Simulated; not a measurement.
# Calculated with an electronic-structure code: BiBrO, settings compared

Input:

```yaml
crystal:
  lattice:
    - [3.975012, 0.0, 0.0]
    - [0.0, 3.975012, 0.0]
    - [0.0, 0.0, 7.528106]
  atoms:
    - { symbol: Bi, position: [0.0, 0.5, 0.17] }
    - { symbol: Bi, position: [0.5, 0.0, 0.83] }
    - { symbol: O, position: [0.0, 0.0, 0.0] }
    - { symbol: O, position: [0.5, 0.5, 0.0] }
    - { symbol: Br, position: [0.0, 0.5, 0.645] }
    - { symbol: Br, position: [0.5, 0.0, 0.355] }
  symmetry: { tolerance: 0.0003 }
kpoints:
  mp_grid: { grid: [5, 5, 3], shift: [0, 0, 0] }
magnetization:
  spin_polarized: false
scf:
  occupations: { method: fermi_dirac, width: 0.0212 }
hamiltonian:
  pseudopotentials: { kind: paw }
  xc: r2scan
basis:
  ecutwfc: 500
output:
  forces: true
  stress: true
  eigenvalues: true
relax:
  max_steps: 40
  cell: {}
```

Launch command:

```bash
dft run input.yaml --threads 1 --pin off --max-ram 2560MiB --backend cpu --events-out ev --progress --plain --runs-dir out
```

Origin of the cell: a known structure type with other elements, at an estimated volume, so it need not be a known compound.

Output of this run (shortened):

```
Pseudopotentials: kind: paw
Pseudopotential: Bi, paw, valence charge 15, recommended cutoff 500 eV (meta_gga), Bi.paw
Pseudopotential: O, paw, valence charge 6, recommended cutoff 500 eV (meta_gga), O.paw
Pseudopotential: Br, paw, valence charge 7, recommended cutoff 500 eV (meta_gga), Br.paw
Functional definition: r2SCAN
  exchange = r2scan_x(k0 = k0, k1 = k1, a1 = a1)
  correlation = r2scan_c
Crystal: 6 atoms, lattice volume = 118.949 Å³
Basis set: ecut = 500 eV, 3035 PW (Γ), exchange–correlation on 120×120×240 points (64 copies of the dense FFT grid, shifted against one another)
Bands: 34, of which v1, the nominal top of the filled ones, is band 28 counted from 1 (27 counted from 0)
Symmetry: 16 space group operations
[… 11 lines left out …]
Initial density: superposition of atomic densities (neutral atoms: chi_scale 0, normalization atom), corrected by the library's trained network
Functional: x = r2scan, c = r2scan; τ floored in thin density (d = 2e-4 eV/Å³)
SCF iter   1: F=—  HF=-31546.959436 eV  Δρ=6.74e-3  dr2=6.73e-2  dr2_τ=1.10e-1
SCF iter   2: F=—  HF=-31547.022396 eV  Δρ=3.71e-3  dr2=1.15e-2  dr2_τ=1.63e-3  defer=22
SCF iter   3: F=—  HF=-31547.022835 eV  Δρ=1.41e-3  dr2=2.80e-3  dr2_τ=2.88e-4  defer=22
SCF iter   4: F=—  HF=-31547.022700 eV  Δρ=5.65e-4  dr2=2.98e-4  dr2_τ=3.16e-5  defer=22
SCF iter   5: F=—  HF=-31547.022696 eV  Δρ=1.03e-4  dr2=8.57e-6  dr2_τ=8.65e-7  defer=22
SCF iter   6: F=—  HF=-31547.022715 eV  Δρ=1.91e-5  dr2=3.40e-7  dr2_τ=2.85e-8  defer=22
SCF iter   7: F=-31547.022715 eV  HF=-31547.022715 eV  Δρ=2.88e-6  dr2=9.82e-9  dr2_τ=5.29e-10
relax step   1: F+E_penalty+E_count = -31547.022715 eV  Δ(F+E_penalty+E_count) = +0.000e0 eV  max|allowed force component| = 1.164e0 eV/Å  Δτ_max = 0.0000 Å  P = +0.252 GPa  Ω = 118.949 Å³  ( […]
relax step   2: F+E_penalty+E_count = -31546.993574 eV  Δ(F+E_penalty+E_count) = +2.914e-2 eV  max|allowed force component| = 1.603e0 eV/Å  Δτ_max = 0.1988 Å  P = +1.373 GPa  Ω = 125.819 Å³ […]
relax step   3: F+E_penalty+E_count = -31547.156034 eV  Δ(F+E_penalty+E_count) = -1.333e-1 eV  max|allowed force component| = 1.045e-1 eV/Å  Δτ_max = 0.0862 Å  P = +0.288 GPa  Ω = 122.484 Å³ […]
relax step   4: F+E_penalty+E_count = -31547.194448 eV  Δ(F+E_penalty+E_count) = -3.841e-2 eV  max|allowed force component| = 1.031e-1 eV/Å  Δτ_max = 0.0292 Å  P = +0.445 GPa  Ω = 124.228 Å³ […]
relax step   5: F+E_penalty+E_count = -31547.229396 eV  Δ(F+E_penalty+E_count) = -3.495e-2 eV  max|allowed force component| = 1.697e-2 eV/Å  Δτ_max = 0.0594 Å  P = +0.192 GPa  Ω = 127.263 Å³ […]
relax step   6: F+E_penalty+E_count = -31547.239958 eV  Δ(F+E_penalty+E_count) = -1.056e-2 eV  max|allowed force component| = 1.829e-2 eV/Å  Δτ_max = 0.0471 Å  P = -0.026 GPa  Ω = 130.329 Å³ […]
relax step   7: F+E_penalty+E_count = -31547.240448 eV  Δ(F+E_penalty+E_count) = -4.904e-4 eV  max|allowed force component| = 5.202e-3 eV/Å  Δτ_max = 0.0045 Å  P = +0.005 GPa  Ω = 130.743 Å³ […]
relax step   8: F+E_penalty+E_count = -31547.246565 eV  Δ(F+E_penalty+E_count) = -6.116e-3 eV  max|allowed force component| = 4.053e-3 eV/Å  Δτ_max = 0.0000 Å  P = +0.047 GPa  Ω = 130.743 Å³  stress off target by 1.27e-1 GPa […]
relax step   9: F+E_penalty+E_count = -31547.246688 eV  Δ(F+E_penalty+E_count) = -1.234e-4 eV  max|allowed force component| = 1.042e-2 eV/Å  Δτ_max = 0.0132 Å  P = +0.006 GPa  Ω = 131.494 Å³ […]
relax step  10: F+E_penalty+E_count = -31547.246695 eV  Δ(F+E_penalty+E_count) = -6.720e-6 eV  max|allowed force component| = 1.099e-3 eV/Å  Δτ_max = 0.0008 Å  P = +0.001 GPa  Ω = 131.536 Å³ […]
relax step  11: F+E_penalty+E_count = -31547.246899 eV  Δ(F+E_penalty+E_count) = -2.041e-4 eV  max|allowed force component| = 1.028e-3 eV/Å  Δτ_max = 0.0000 Å  P = -0.000 GPa  Ω = 131.536 Å³  stress off target by 3.12e-3 GPa […]
SCF 11 converged in 6 iterations: F = -31547.246899 eV  dr2 = 2.70e-11
basis re-selected at this cell: Δ(F+E_penalty+E_count) = -2.041e-4 eV, ΔP = -0.001 GPa vs the last step (what re-selecting the basis moved, of the pressure what is left beyond the Pulay corre […]
SCF converged after 6 iterations
Free energy (F): -31547.246899 eV
Harris-Foulkes:  -31547.246899 eV  (|F-HF|=3.64e-11)
Internal energy: -31547.246899 eV  (E = F + TS)
E sigma→0 (E₀):  -31547.246899 eV
Fermi energy:    7.723930 eV
--- Per-component energies (eV) ---
  E_band       = -311.085918
  E_kinetic    = 1220.164932
  E_local      = -6082.108859  (includes V_loc(G=0)·N_el)
  E_nonlocal   = 1366.535073
  E_hartree    = 2290.365845
  E_xc         = -932.719717
  E_vxc        = -755.329393  (∫ρ·V_xc dr)
  E_paw        = -26237.137497  (= ΣΔE_a)
  E_vpaw       = -686.855078  (= ΣTr[D̂ρ^β])
  E_aug_tail   = 0.001414  (compensation charges beyond the density's cutoff)
  E_vtau       = 45.774059  (kinetic-family band-sum trace: ∫τ·v_τ [+ j·A + Jᵃ·Aᵃ] dr)
  E_ewald      = -3173.718914
  E_core_change = 1.370825  (= ΣΔE_core)
  E_smearing   = -0.000000  (= −TS)
  Σ components = -31547.246899   (vs F -31547.246899, Δ=0.00e0)
--- Forces (eV/Å), atoms counted from 1 ---
  atom   1  Bi     0.000000     0.000000     0.001028
  atom   2  Bi     0.000000     0.000000    -0.001028
  atom   3  O     -0.000000     0.000000     0.000000
  atom   4  O     -0.000000     0.000000    -0.000000
  atom   5  Br     0.000000     0.000000     0.000235
  atom   6  Br     0.000000     0.000000    -0.000235
  max |Σ_I F_I| component: 2.17e-19 eV/Å
--- Stress (GPa, compression-positive) ---
       -0.001791       0.000000       0.000000
        0.000000      -0.001791       0.000000
        0.000000       0.000000       0.003122
  P = ⅓ Tr σ = -0.0002 GPa (-0.002 kbar)
--- Relaxed structure (9 steps of the walk, 8 accepted, 2 SCFs on fresh bases) ---
  F+E_penalty+E_count = -31547.246899 eV   max|allowed force component| = 1.028e-3 eV/Å   (the final SCF, on the basis selected at the relaxed cell)
  cell:  # Å, volume = 131.5361 Å³
    - [3.925630, 0.0, 0.0]
    - [0.0, 3.925630, 0.0]
    - [0.0, 0.0, 8.535445]
  atoms:
    - { symbol: Bi, position: [0.0, 0.5, 0.146086] }
    - { symbol: Bi, position: [0.5, 0.0, 0.853914] }
    - { symbol: O, position: [0.0, 0.0, 0.0] }
    - { symbol: O, position: [0.5, 0.5, 0.0] }
    - { symbol: Br, position: [0.0, 0.5, 0.668586] }
    - { symbol: Br, position: [0.5, 0.0, 0.331414] }
```

The same input was run again with these changes:

1. `scf.lower_state_search` default → light; `hamiltonian.dispersion` default → d4
2. `scf.mixing.preconditioner` default → kerker; `kpoints.mp_grid.grid` [5, 5, 3] → [8, 8, 4]; `basis.xc_grid` default → 3
3. `scf.mixing.preconditioner` default → resta
4. `kpoints.mp_grid.grid` [5, 5, 3] → [1, 1, 1]; `scf.max_iter` default → 50

```csv
run,end,SCF iterations,volume (Å³/atom),max force component (eV/Å),moment (μB),ΔE(σ→0) (meV/atom)
base,converged,77,21.92,0.001,–,0
1,converged,69,21.17,0.001,–,–
2,converged,95,21.93,0.001,–,-0.30
3,converged,77,21.92,0.001,–,0.00
4,converged,108,19.96,0.000,–,-1242.87
```

Energies are compared only where functional, datasets, charge and starting cell are the same.

Run 4 relaxed to another structure than the base run, so its differences aren't those of the setting alone.

Not properties of the system: run 4 (one k-point for a small cell).

Caveats of the base run: no dispersion correction, so spacings can come out too large where layers or molecules are weakly bound; no spin-orbit coupling, though heavy elements are present; the relaxation held the start's symmetry, so the end may be a saddle point.

Time of the base run: 110 s of wall time on 1 CPU thread(s) of a shared host, from the program's own first density.
